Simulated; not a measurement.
Molecular dynamics of CaCu5-type ThCo5

Method: PBE, scalar-relativistic; collinear spin; PAW, 420 eV, Γ-centred 3×3×2 mesh, 0.05 eV Gaussian smearing; PAW files: the program's generated set soft_2.

The start was a prototype's sites filled with these elements; the Crystallography Open Database holds the compound in this structure.

A 1×1×2 supercell of the relaxed crystal (12 atoms) starts from its ideal positions with Maxwell–Boltzmann velocities for 900 K; NVT with a Nosé–Hoover thermostat, time step 3.0 fs.

```xyz
12
Lattice="4.946 0.000 0.000 -2.473 4.284 0.000 0.000 0.000 8.021" Properties=species:S:1:pos:R:3 pbc="T T T"
Th    0.000    0.000    0.000
Co    0.000    2.856    0.000
Co    2.473    1.428    0.000
Co    2.473    0.000    2.005
Co    1.237    2.142    2.005
Co   -1.237    2.142    2.005
Th    0.000    0.000    4.011
Co    0.000    2.856    4.011
Co    2.473    1.428    4.011
Co    2.473    0.000    6.016
Co    1.237    2.142    6.016
Co   -1.237    2.142    6.016
```

Starting moments (μB, in the order of the atoms): 0.0, 1.42, 1.42, 1.58, 1.58, 1.58, 0.0, 1.42, 1.42, 1.58, 1.58, 1.58.

**Question.** How do temperature, potential energy and pressure develop over the first steps?

**Answer.** Kinetic energy flows into the lattice: the temperature goes from 900 K to a minimum of 217 K at 45 fs and stands at 316 K after 60 fs, with the potential energy 73 meV/atom over the start. Starting from the bottom of their wells, the modes swing together and trade kinetic for potential energy, and the thermostat adds or takes energy besides: kinetic plus potential energy has changed by 4 meV/atom at the last step. The run is far too short for thermal averages. The temperature counts 3N − 3 degrees of freedom, and the pressure holds the kinetic part.

```csv
t (fs),T (K),E_pot − E_pot(0) (meV/atom),P (GPa),rms shift (Å),drift of the conserved energy (meV/atom)
0.0,900,0.0,0.24,0.000,0.00
3.0,892,0.9,0.28,0.017,0.01
6.0,869,3.7,0.38,0.034,0.02
9.0,832,8.1,0.55,0.051,0.03
12.0,783,13.9,0.76,0.068,0.05
15.0,724,21.0,1.02,0.083,0.06
18.0,658,28.9,1.29,0.098,0.09
21.0,588,37.3,1.58,0.113,0.11
24.0,517,45.8,1.86,0.126,0.14
27.0,449,54.1,2.13,0.138,0.16
30.0,386,61.8,2.38,0.149,0.18
33.0,330,68.6,2.59,0.159,0.19
36.0,284,74.2,2.75,0.168,0.20
39.0,250,78.6,2.87,0.176,0.21
42.0,227,81.5,2.94,0.183,0.21
45.0,217,83.0,2.96,0.189,0.20
48.0,219,83.1,2.93,0.193,0.19
51.0,231,82.0,2.87,0.197,0.18
54.0,252,79.8,2.79,0.199,0.17
57.0,281,76.9,2.68,0.201,0.15
60.0,316,73.4,2.56,0.202,0.13
```

**Question.** At t = 60.0 fs the atoms stand as follows. Give the forces (eV/Å).
```xyz
12
Lattice="4.946 0.000 0.000 -2.473 4.284 0.000 0.000 0.000 8.021" Properties=species:S:1:pos:R:3 pbc="T T T"
Th   -0.033   -0.040    0.095
Co   -0.184    3.123   -0.155
Co    2.314    1.384    0.047
Co    2.538   -0.111    2.047
Co    1.355    2.119    2.024
Co   -1.168    2.144    1.739
Th    0.070   -0.036    4.046
Co   -0.190    2.784    3.923
Co    2.496    1.320    3.927
Co    2.640    0.152    5.991
Co    1.235    2.167    6.151
Co   -1.290    2.352    5.875
```

**Answer.** 
```tsv
atom	Fx	Fy	Fz
Th1	-0.56	0.83	-0.33
Co2	0.81	-0.66	0.35
Co3	0.50	-0.28	-0.37
Co4	0.09	0.47	-0.47
Co5	-0.68	-0.02	-0.06
Co6	-0.10	-0.38	1.36
Th7	-0.61	0.38	-0.09
Co8	0.72	0.02	0.10
Co9	0.43	0.36	0.08
Co10	-0.53	-0.30	-0.53
Co11	-0.21	0.33	-1.09
Co12	0.13	-0.76	1.03
```

Run time: 5.3 min on 8 threads of Arm Neoverse V1, with other jobs on the host, peak memory 1.3 GiB.

No spin–orbit coupling, a notable omission for heavy elements. The k-mesh is coarse, so small energy differences aren't converged.
